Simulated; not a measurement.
# Cu-Os-Os-Cu stack of (111) layers: electron–phonon coupling and resistivity, part 3 of 4

How good a conductor is Cu-Os-Os-Cu stack of (111) layers when only phonons scatter, and how much computing does the answer need?

DFT PBE, scalar-relativistic, plane waves, PAW; PAW set soft_1.

So far, coupling constant λ: step 6 (coupling and resistivity: q 2×2×1, k 8×8×1, scattering …) 0.713. Also log mean phonon energy ħω_log (meV): step 6 13.5.

### Step 7. Coupling and resistivity: q 3×3×1, k 9×9×1, scattering 18×18×1

The next rung changes the q mesh, which sets the reach of the force constants and couplings; the k mesh of the density and its response; the scattering mesh, which samples the Fermi surface; the phonon self-energy between the q points, now taken in.

Contents of input.yaml:

```yaml
crystal:
  lattice:
    - [2.6824061672, 0.0, 0.0]
    - [-1.3412030836, 2.323031884, 0.0]
    - [0.0, 0.0, 37.0736010072]
  atoms:
    - { symbol: Cu, position: [0.0, 0.0, 0.1498553997] }
    - { symbol: Os, position: [0.3333333333, 0.6666666667, 0.2092568465] }
    - { symbol: Os, position: [0.6666666667, 0.3333333333, 0.2664671059] }
    - { symbol: Cu, position: [0.0, 0.0, 0.3258685527] }
  periodic: [true, true, false]
kpoints:
  mp_grid: { grid: [9, 9, 1] }
hamiltonian:
  xc: pbe
  pseudopotentials: { kind: paw, paw: { folder: soft_1 } }
scf:
  occupations: { method: methfessel_paxton, width: 0.2 }
output:
  eigenvalues: true
phonons:
  method: dfpt
  qmesh: [3, 3, 1]
  temperatures: { t_max: 1000, t_step: 50 }
  qpath:
    path:
      - [0.0, 0.0, 0.0]
      - [0.5, 0.0, 0.0]
      - [0.33333333, 0.33333333, 0.0]
      - [0.0, 0.0, 0.0]
    npoints: 10
  electrical_resistivity:
    mesh: [18, 18, 1]
    temperatures: [20.0, 50.0, 77.0, 100.0, 150.0, 200.0, 300.0, 400.0, 600.0, 800.0]
  superconductivity: { mesh: [18, 18, 1] }
```

The run is started by

```bash
$ dft run input.yaml --threads 4 --pin off --max-ram 12288MiB --backend cpu --events-out ev --progress --plain --runs-dir out
```

Numbers of over 12 decimals in the logs are rounded to 6 here.

The log of the run:

```text
[...]
Crystal: 4 atoms, lattice volume = 231.017 Å³
Basis set: ecut = 420 eV, 4581 PW (Γ), exchange–correlation on 36×36×500 points (8 copies of the dense FFT grid, shifted against one another)
Bands: 42, of which v1, the nominal top of the filled ones, is band 35 counted from 1 (34 counted from 0)
Symmetry: 12 space group operations
[...]
gaps at the Fermi level over the full bandwidth under μ* = 0.1, 0.740 K: 0.117 to 0.591 meV
[...]
not converged in the mesh (λ, the transition temperature): between neighbouring meshes, the two finest first, λ moves by 5.34 % and the anisotropic transition temperature over the full bandwidth at μ* = 0.13 by 14.35 %; converged means that the two finest part by at most 2.00 % and 5.00 %
  vibrations of 9 cells: unjudged by the run; compare a larger repeat
[...]
[key lines of the parts left out:]
SCF converged after 16 iterations
Free energy (F): -36020.268902 eV
Fermi energy:    -4.835174 eV
```

Elapsed: 8.4 min, on 4 threads of Arm Neoverse V1, shared host; peak memory 2.8 GiB; 32 min of CPU time.

This step gave:

```
zero point energy                                 : 0.1021 eV/cell
highest frequency, solved or plainly interpolated : 223.3 cm⁻¹
sheet resistance 300K                             : 126.7 Ω/square, mean in the plane
resistivity at 300 K                              : 46.97 μΩ cm, mean of the axes, of the whole cell with its vacuum
coupling constant λ                               : 0.4642
density of states at the Fermi level              : 1.43 states/eV a spin and cell
log mean phonon energy ħω_log                     : 15.97 meV
transport coupling constant λ_tr                  : 0.5352, 0.5352, 0 (xx, yy, zz)
Drude plasma energy                               : 3.551, 3.551, 0 eV (xx, yy, zz), of the whole cell with its vacuum
second-moment phonon energy ħω₂                   : 17.65 meV
```

Some states were left unconverged by the eigensolver. By its own test the run is not converged in the mesh. λ = 0.464 and 127 Ω per square at 300 K, against 0.713 and 163 in the run with q 2×2×1, k 8×8×1, scattering 12×12×1 (-34.9 % and -22.2 %). N(E_F) moves by -8.8 % and the coupling-weighted phonon energy by +13.9 %; λ goes as N/ω², which would give -29.7 % if the matrix elements stayed.

### Step 8. Electron–phonon run: cutoff 350 eV

input.yaml, the sections that differ from step 7:

```yaml
kpoints:
  mp_grid: { grid: [8, 8, 1] }
basis:
  ecutwfc: 350.0
phonons:
  method: dfpt
  qmesh: [2, 2, 1]
  temperatures: { t_max: 1000, t_step: 50 }
  qpath:
    path:
      - [0.0, 0.0, 0.0]
      - [0.5, 0.0, 0.0]
      - [0.33333333, 0.33333333, 0.0]
      - [0.0, 0.0, 0.0]
    npoints: 10
  electrical_resistivity:
    mesh: [12, 12, 1]
    temperatures: [20.0, 50.0, 77.0, 100.0, 150.0, 200.0, 300.0, 400.0, 600.0, 800.0]
  electron_occupations: "off"
# crystal, hamiltonian, scf, output: as in step 7
```

The log of the run:

```text
Warning: basis.ecutwfc = 350 eV is below the records' recommended 420 eV, and the density's cutoff is lower with it unless basis.ecutrho_ratio is high enough to keep the records' density cutoff: compare with a run at a higher cutoff
[...]
Crystal: 4 atoms, lattice volume = 231.017 Å³
Basis set: ecut = 350 eV, 3323 PW (Γ), exchange–correlation on 36×36×480 points (8 copies of the dense FFT grid, shifted against one another)
Bands: 42, of which v1, the nominal top of the filled ones, is band 35 counted from 1 (34 counted from 0)
Symmetry: 12 space group operations
k-points: 10 of 64 (irreducible under 6 space group operations, time reversal used)
[...]
SCF iter   1: F=—  HF=-36026.082190 eV  |F-HF|=—  |Δ(HF+E_count)|=         —  Δρ=2.16e-1  dr2=1.77e2  ethr=3.10e-3  ⟨swp⟩=16.0  Hψ=3069  notcnv=0
[...]
SCF iter  16: F=-36020.264942 eV  HF=-36020.264942 eV  |F-HF|=2.69e-10  |Δ(HF+E_count)|=  2.33e-10  S|Δr|=    0.00e0  Δρ=5.79e-8  dr2=4.79e-12  ethr=1.00e-12  ⟨swp⟩=22.0  Hψ=3767  notcnv=0
SCF 1 converged in 16 iterations: F = -36020.264942 eV  dr2 = 4.79e-12
[...]
k-points: 10 of 64
SCF iter   1: F=—  HF=-36026.082190 eV  |F-HF|=—  |Δ(HF+E_count)|=         —  Δρ=2.16e-1  dr2=1.77e2  ethr=3.10e-3  ⟨swp⟩=16.0  Hψ=3069  notcnv=0
[...]
SCF iter  16: F=-36020.264942 eV  HF=-36020.264942 eV  |F-HF|=8.73e-11  |Δ(HF+E_count)|=  2.47e-10  S|Δr|=    0.00e0  Δρ=5.88e-8  dr2=4.84e-12  ethr=1.00e-12  ⟨swp⟩=4.2  Hψ=1241  notcnv=0
SCF 2 converged in 16 iterations: F = -36020.264942 eV  dr2 = 4.84e-12
[...]
SCF converged after 16 iterations
[...]
Free energy (F): -36020.264942 eV
[...]
Internal energy: -36020.268922 eV  (E = F + TS)
E sigma→0 (E₀):  -36020.265937 eV
Entropy (-TS):   0.003980 eV (0.995 meV/atom)
Fermi energy:    -4.779350 eV
[...]
--- Band table (eV; the first three rows and the last of 10) ---
  k-point 0: bands = [... 31 lower, -6.7419, -6.7419, -6.5966, -6.5966, -5.6104, -4.7822, -4.7822, -4.6674, ... 3 higher]
  k-point 1: bands = [... 31 lower, -6.9269, -6.8864, -6.7696, -6.4753, -5.6823, -5.0275, -4.9421, -4.2042, ... 3 higher]
  k-point 2: bands = [... 31 lower, -6.8810, -6.5290, -6.3278, -5.9833, -5.4652, -4.5464, -4.3019, -3.0928, ... 3 higher]
  k-point 9: bands = [... 31 lower, -6.2372, -6.1185, -4.9668, -4.0681, -3.8017, -1.0046, -0.7990, -0.1614, ... 3 higher]
[...]
ASR residual: 8.888e-5 → 0.000e0 eV/Å²; symmetrization residual: 2.563e-7 eV/Å²
[...]
ASR residual per site (eV/Å²): 8.89e-5 1.37e-5 1.37e-5 8.88e-5
[...]
--- Phonons (arbitrary-q DFPT): 2 irreducible q on the 2×2×1 mesh ---
[...]
interpolated dispersion: 31 rows × 12 modes
[...]
--- Electrical resistivity: potentials and phonons of a 2×2×1 supercell ---
[...]
at the Fermi level of each mesh (of a tensor half of its trace):
[...]
12×12×1                     1.5668              3.5426    0.7102    0.7261          13.500
          6×6×1                     1.4859              3.4734    0.5143    0.6180          14.956
          3×3×1                     0.8099              3.6951    0.3594    0.5101          15.526
  resistivity on the deck's mesh, µΩ·cm:
[...]
20.00     8.0217e-2              no     8.0217e-2     8.0217e-2      0.0000e0       1.8191e-1         9.5273e-2
     50.00      3.2509e0              no      3.2509e0      3.2509e0      0.0000e0        4.5702e0          3.2330e0
     77.00      9.5600e0              no      9.5600e0      9.5600e0      0.0000e0        1.1518e1          9.2171e0
    100.00      1.5417e1              no      1.5417e1      1.5417e1      0.0000e0        1.7690e1          1.4720e1
    150.00      2.7434e1              no      2.7434e1      2.7434e1      0.0000e0        3.0504e1          2.6029e1
    200.00      3.8624e1              no      3.8624e1      3.8624e1      0.0000e0        4.2667e1          3.6583e1
    300.00      6.0138e1             yes      6.0138e1      6.0138e1      0.0000e0        6.6418e1          5.6901e1
    400.00      8.1514e1              no      8.1514e1      8.1514e1      0.0000e0        9.0199e1          7.7079e1
    600.00      1.2380e2              no      1.2380e2      1.2380e2      0.0000e0        1.3762e2          1.1684e2
    800.00      1.6450e2              no      1.6450e2      1.6450e2      0.0000e0        1.8352e2          1.5497e2
  sheet resistance at 20 K: 0.2164 Ω
[...]
sheet resistance at 50 K: 8.769 Ω
[...]
sheet resistance at 77 K: 25.79 Ω
[...]
sheet resistance at 100 K: 41.59 Ω
[...]
sheet resistance at 150 K: 74.00 Ω
[...]
sheet resistance at 200 K: 104.2 Ω
[...]
sheet resistance at 300 K: 162.2 Ω
[...]
sheet resistance at 400 K: 219.9 Ω
[...]
sheet resistance at 600 K: 333.9 Ω
[...]
sheet resistance at 800 K: 443.7 Ω
[...]
vibrations of 4 cells: unjudged by the run; compare a larger repeat
[...]
```

It took 2.8 min on 4 threads; peak memory 2 GiB; 10 min of CPU time.

This step gave:

```yaml
zero_point_energy: 0.09636 eV/cell
highest_frequency_solved_or_plainly_interpolated: 218.7 cm⁻¹
sheet_resistance_300k: 162.2 Ω/square, mean in the plane
resistivity_at_300_k: 60.14 μΩ cm, mean of the axes, of the whole cell with its vacuum
coupling_constant_lambda: 0.7102
density_of_states_at_the_fermi_level: 1.567 states/eV a spin and cell
log_mean_phonon_energy_omega_log: 13.5 meV
transport_coupling_constant_lambda_tr: 0.7261, 0.7261, 0 (xx, yy, zz)
drude_plasma_energy: 3.543, 3.543, 0 eV (xx, yy, zz), of the whole cell with its vacuum
second_moment_phonon_energy_omega: 15.54 meV, from the broadened α²F curve
```

The Eliashberg function α²F has structure finer than the step of the table below, so its rows give means over 1 meV, whole bins alone (the curve runs from 0.106 to 27.0 meV). Peaks (meV: height): α²F 12.2: 0.465, 14.7: 0.640, 15.4: 0.613, 17.1: 0.477, 20.2: 0.467, 21.5: 0.821, 22.3: 0.569; α²F tr 12.2: 0.688, 15.4: 0.633, 17.1: 0.617, 20.2: 0.629, 21.5: 1.15, 22.3: 0.809.

Table of Eliashberg function α²F by phonon energy; means over each step:

| phonon energy (meV) | α²F | α²F tr |
| --- | --- | --- |
| 1 | 6.5e-4 | 4.6e-5 |
| 2 | 0.00423 | 3.6e-4 |
| 3 | 0.0147 | 0.00160 |
| 4 | 0.0261 | 0.00511 |
| 5 | 0.0337 | 0.0111 |
| 6 | 0.0414 | 0.0215 |
| 7 | 0.0550 | 0.0343 |
| 8 | 0.0734 | 0.0514 |
| 9 | 0.0810 | 0.0693 |
| 10 | 0.106 | 0.114 |
| 11 | 0.169 | 0.210 |
| 12 | 0.311 | 0.432 |
| 13 | 0.259 | 0.337 |
| 14 | 0.556 | 0.335 |
| 15 | 0.570 | 0.489 |
| 16 | 0.451 | 0.467 |
| 17 | 0.417 | 0.516 |
| 18 | 0.288 | 0.402 |
| 19 | 0.249 | 0.358 |
| 20 | 0.356 | 0.470 |
| 21 | 0.467 | 0.550 |
| 22 | 0.459 | 0.646 |
| 23 | 0.0678 | 0.0909 |
| 24 | 0.0381 | 0.0432 |
| 25 | 0.0354 | 0.0315 |
| 26 | 0.0480 | 0.0212 |

By its own test the run is not converged in the mesh. λ = 0.710 and 162 Ω per square at 300 K, against 0.713 and 163 in the run with q 2×2×1, k 8×8×1, scattering 12×12×1 (-0.4 % and -0.4 %). By the run's own test λ moves by 28 % between its two finest scattering meshes. A setting like this serves as a test and not for results.

### Step 9. Coupling and resistivity: scattering mesh 24×24×1

The next rung changes the scattering mesh, which samples the Fermi surface.

input.yaml, the sections that differ from step 8:

```yaml
kpoints:
  mp_grid: { grid: [9, 9, 1] }
phonons:
  method: dfpt
  qmesh: [3, 3, 1]
  temperatures: { t_max: 1000, t_step: 50 }
  qpath:
    path:
      - [0.0, 0.0, 0.0]
      - [0.5, 0.0, 0.0]
      - [0.33333333, 0.33333333, 0.0]
      - [0.0, 0.0, 0.0]
    npoints: 10
  electrical_resistivity:
    mesh: [24, 24, 1]
    temperatures: [20.0, 50.0, 77.0, 100.0, 150.0, 200.0, 300.0, 400.0, 600.0, 800.0]
  superconductivity: { mesh: [24, 24, 1] }
# crystal, hamiltonian, scf, output: as in step 8
# basis: removed
```

The log of the run:

```text
[...]
Crystal: 4 atoms, lattice volume = 231.017 Å³
Basis set: ecut = 420 eV, 4581 PW (Γ), exchange–correlation on 36×36×500 points (8 copies of the dense FFT grid, shifted against one another)
Bands: 42, of which v1, the nominal top of the filled ones, is band 35 counted from 1 (34 counted from 0)
Symmetry: 12 space group operations
[...]
0.13      3.731         3.847         3.373         3.938         4.924         5.689          5.723
      0.14      3.351         3.451         2.978         3.529         4.556         5.372          5.412
      0.16      2.649         2.721         2.274         2.761         3.896         4.785          4.838
      0.20      1.491         1.527         1.197         1.464         2.853         3.778          3.858
[...]
vibrations of 9 cells: unjudged by the run; compare a larger repeat
[...]
[key lines of the parts left out:]
SCF converged after 16 iterations
Free energy (F): -36020.268902 eV
Fermi energy:    -4.835174 eV
```

Wall time 9 min (4 threads); peak memory 2.8 GiB.

Numbers from this step:

- zero point energy: 0.1021 eV/cell
- highest frequency, solved or plainly interpolated: 223.3 cm⁻¹
- sheet resistance 300K: 131.1 Ω/square, mean in the plane
- resistivity at 300 K: 48.59 μΩ cm, mean of the axes, of the whole cell with its vacuum
- coupling constant λ: 0.6693
- density of states at the Fermi level: 1.792 states/eV a spin and cell
- log mean phonon energy ħω_log: 13.8 meV
- transport coupling constant λ_tr: 0.6669, 0.6669, 0 (xx, yy, zz)
- Drude plasma energy: 3.564, 3.564, 0 eV (xx, yy, zz), of the whole cell with its vacuum
- second-moment phonon energy ħω₂: 16.58 meV

Some states were left unconverged by the eigensolver. By its own test the run is not converged in the mesh. λ = 0.669 and 131 Ω per square at 300 K, against 0.464 and 127 in the run with q 3×3×1, k 9×9×1, scattering 18×18×1 (+44.2 % and +3.5 %). N(E_F) moves by +25.3 % and the coupling-weighted phonon energy by -6.1 %; λ goes as N/ω², which would give +42.0 % if the matrix elements stayed. By the run's own test λ moves by 34 % between its two finest scattering meshes.

### Step 10. Coupling and resistivity: q 3×3×1, k 12×12×1, scattering 24×24×1

The next rung changes the k mesh of the density and its response.

input.yaml: that of step 9 with these lines changed.

```diff
@@ -12,3 +12,3 @@
 kpoints:
-  mp_grid: { grid: [9, 9, 1] }
+  mp_grid: { grid: [12, 12, 1] }
 hamiltonian:
```

The mesh is denser.

The log of the run:

```text
[...]
Crystal: 4 atoms, lattice volume = 231.017 Å³
Basis set: ecut = 420 eV, 4581 PW (Γ), exchange–correlation on 36×36×500 points (8 copies of the dense FFT grid, shifted against one another)
Bands: 42, of which v1, the nominal top of the filled ones, is band 35 counted from 1 (34 counted from 0)
Symmetry: 12 space group operations
[...]
0.13      2.913         2.989         2.615         2.695         4.210         4.655          4.681
      0.14      2.565         2.630         2.266         2.332         3.878         4.317          4.343
      0.16      1.937         1.982         1.656         1.697         3.288         3.708          3.734
      0.20      0.962         0.981         0.776         0.777         2.375         2.741          2.766
[...]
vibrations of 9 cells: unjudged by the run; compare a larger repeat
[...]
[key lines of the parts left out:]
SCF converged after 18 iterations
Free energy (F): -36020.277445 eV
Fermi energy:    -4.788356 eV
```

Wall time 13 min (4 threads); peak memory 2.8 GiB; 50 min of CPU time.

Numbers from this step:

```yaml
zero_point_energy: 0.1022 eV/cell
highest_frequency_solved_or_plainly_interpolated: 219.2 cm⁻¹
sheet_resistance_300k: 131.8 Ω/square, mean in the plane
resistivity_at_300_k: 48.84 μΩ cm, mean of the axes, of the whole cell with its vacuum
coupling_constant_lambda: 0.6132
density_of_states_at_the_fermi_level: 1.691 states/eV a spin and cell
log_mean_phonon_energy_omega_log: 14.4 meV
transport_coupling_constant_lambda_tr: 0.6345, 0.6345, 0 (xx, yy, zz)
drude_plasma_energy: 3.615, 3.615, 0 eV (xx, yy, zz), of the whole cell with its vacuum
second_moment_phonon_energy_omega: 16.79 meV
```

(Part 3 of 4 ends here.)

[Logs are printed without paths, hosts, clocks, repeated set-up lines and the standing remarks that a program may print on its own settings, such as how far it seeks lower states.]

[Hosts, paths, dates, database ids (printed as entryN), source tags and the programs' standing remarks are cut or masked in the printed files.]
